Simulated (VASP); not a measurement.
Input of a VASP 6.6.1 run:

The input INCAR:

```
SYSTEM = Pd
PREC = Accurate
ENCUT = 520
EDIFF = 1E-6
ISMEAR = 1
SIGMA = 0.1
LREAL = .FALSE.
LASPH = .TRUE.
NELM = 80
ALGO = Normal
ISIF = 2
LWAVE = .FALSE.
LCHARG = .TRUE.
GGA = PS
LVHAR = .TRUE.
NBANDS = 66
KPAR = 4
```

Contents of KPOINTS:

```
regular mesh
0
G
  19 19 4
  0 0 0
```

POSCAR

```
Pd                                      
1.0
    2.7381720000      0.0000000000      0.0000000000
   -1.3690860500      2.3713265700      0.0000000000
    0.0000000000      0.0000000000     24.6490262505
  Pd            
    11
Direct
     0.0000000000000000    1.0000000000000000    0.0004374815497980
     0.3333330000000032    0.6666669999999968    0.0916665811798510
     0.6666669999999968    0.3333330000000032    0.1822906063268311
     0.0000000000000000    0.0000000000000000    0.2729855555249831
     0.3333330000000032    0.6666669999999968    0.3637419479697416
     0.6666669999999968    0.3333330000000032    0.4545454399999969
     0.0000000000000000    0.0000000000000000    0.5453489220302583
     0.3333330000000032    0.6666669999999968    0.6361053144750169
     0.6666669999999968    0.3333330000000032    0.7268002636731689
     0.0000000000000000    0.0000000000000000    0.8174242888201489
     0.3333330000000032    0.6666669999999968    0.9086533884502019
```

Potentials or basis: VASP PAW PBE potentials, release 64 (Pd).

Launch:

```bash
$ cat potpaw_PBE.64/Pd/POTCAR > POTCAR
$ mpirun -np 4 vasp_std > vasp.out
```

**Question.** What does it give for the band gap on the k mesh?

**Answer.** None (metal or under the smearing width).

**Question.** Predict the pressure.

**Answer.** -0.2 GPa.

**Question.** What does it give for the largest force?

**Answer.** 0.004 eV/Å.

Stress tensor (GPa, compression positive):
```
-0.34  0.00  0.00
 0.00 -0.34  0.00
 0.00  0.00 -0.04
```

Caveat: the PAW data sets were made with another functional, which shifts forces and pressure a little.

The PBEsol single point behind this (11 atoms in its input) took 6.3 min on 4 MPI ranks of Intel Xeon 6975P-C (Granite Rapids). The host was shared with other jobs, which can slow a run.
